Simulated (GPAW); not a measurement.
Crystal: RhO2.

```
CELL_PARAMETERS angstrom
0.00000 2.39676 2.39676
2.39676 0.00000 2.39676
2.39676 2.39676 0.00000
ATOMIC_POSITIONS crystal
Rh 0.00000 0.00000 0.00000
O 0.25000 0.25000 0.25000
O 0.75000 0.75000 0.75000
```

The cell comes from a database or a generator and needn't be the stable form of this composition.

| Item | Value |
| --- | --- |
| Program | GPAW 26.7.0 |
| Task | relaxation of cell and atoms |
| Functional | BLYP |
| Potentials or basis | PAW data sets generated in the run's folder for this functional |
| Cutoff | 800 eV |
| Basis | pw |
| k mesh | 10 × 10 × 10 |
| Occupations | fermi-dirac, width 0.05 eV |
| Spin | no spin polarisation |

At the start: pressure 34.1 GPa; volume 9.18 Å³/atom.

Question: Where does the relaxation end?

Answer: Over 5 steps the energy falls by 109.4 meV/atom and the volume is 10.31 Å³/atom (+12.3 %); space group Fm-3m (No. 225, to 0.05 Å).

The path:
| step | energy change (eV) | largest force (eV/Å) | pressure (GPa) | volume (Å³) |
| --- | --- | --- | --- | --- |
| 1 | 0.0000 | 0.0000 | 34.14 | 27.54 |
| 2 | -0.1427 | 0.0000 | 24.28 | 28.32 |
| 3 | -0.3246 | 0.0000 | 2.79 | 30.55 |
| 4 | -0.3282 | 0.0000 | 0.31 | 30.89 |
| 5 | -0.3282 | 0.0000 | 0.00 | 30.93 |

Final structure:
```
Rh O
1.0
     0.00000    2.49137    2.49137
     2.49137    0.00000    2.49137
     2.49137    2.49137    0.00000
Rh O
1 2
Cartesian
  0.0000 0.0000 0.0000
  1.2457 1.2457 1.2457
  3.7371 3.7371 3.7371
```

Caveat: the real-space grid changes only in steps as the cell moves; an odd number of electrons without spin polarisation forces a metal; a magnetic or distorted state may lie lower.

Cost: the BLYP cell relaxation behind this (3 atoms in its input) took 3.1 min of wall time on one thread of Arm Neoverse V1. The host was shared with other jobs, which can slow a run.
